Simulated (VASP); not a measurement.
MnSe2:

```xyz
3
Lattice="0.0000 3.3858 3.3858 3.3858 0.0000 3.3858 3.3858 3.3858 0.0000" Properties=species:S:1:pos:R:3 pbc="T T T"
Mn    3.3858    3.3858    3.3858
Se    1.6929    1.6929    1.6929
Se    5.0788    5.0788    5.0788
```

The cell was built by a generator and needn't be a form met in nature.

The cell isn't the ideal one: random cell by space group and Wyckoff sites (Fm-3m, No. 225).

- Program: VASP 6.6.1
- Task: relaxation of cell and atoms
- Functional: PBE
- Potentials or basis: VASP PAW PBE potentials, release 64 (Mn_pv, Se)
- Cutoff: 600 eV
- k mesh: 4 × 4 × 4
- Occupations: gaussian, width 0.1 eV
- Spin: collinear spin, typed start
- Starting moments: [4.0, 0.0, 0.0] μB

At the start: pressure -9.2 GPa; volume 25.88 Å³/atom.

Problem. How do energy, volume and symmetry change on relaxing?

Solution. Over 3 steps the energy falls by 193.8 meV/atom and the volume is 20.53 Å³/atom (-20.7 %); space group Fm-3m (No. 225, to 0.05 Å); moment 3.28 μB per cell.

The path:
```tsv
step	energy change (eV)	largest force (eV/Å)	pressure (GPa)	volume (Å³)
1	0.0000	0.0000	-9.17	77.63
2	-0.5803	0.0000	-0.66	62.15
3	-0.5815	0.0000	0.00	61.58
```

Final structure:
```yaml
crystal:
  lattice:
    - [0.00000, 3.13429, 3.13429]
    - [3.13429, 0.00000, 3.13429]
    - [3.13429, 3.13429, 0.00000]
  atoms:
    - { symbol: Mn, position: [0.50000, 0.50000, 0.50000] }
    - { symbol: Se, position: [0.25000, 0.25000, 0.25000] }
    - { symbol: Se, position: [0.75000, 0.75000, 0.75000] }
```

Caveat: the k mesh is coarse (spacing up to 0.40 Å⁻¹), so the values aren't converged; the volume moved by over 15 % at a fixed basis, so the end points are rough; a cell with one magnetic atom can't hold antiferromagnetic order, which such compounds often take.

Cost: the PBE cell relaxation behind this (3 atoms in its input) took 99 s of wall time on one MPI rank of Intel Xeon 6975P-C (Granite Rapids). The command was `mpirun -np 1 vasp_std > vasp.out`. The host was shared with other jobs, which can slow a run.
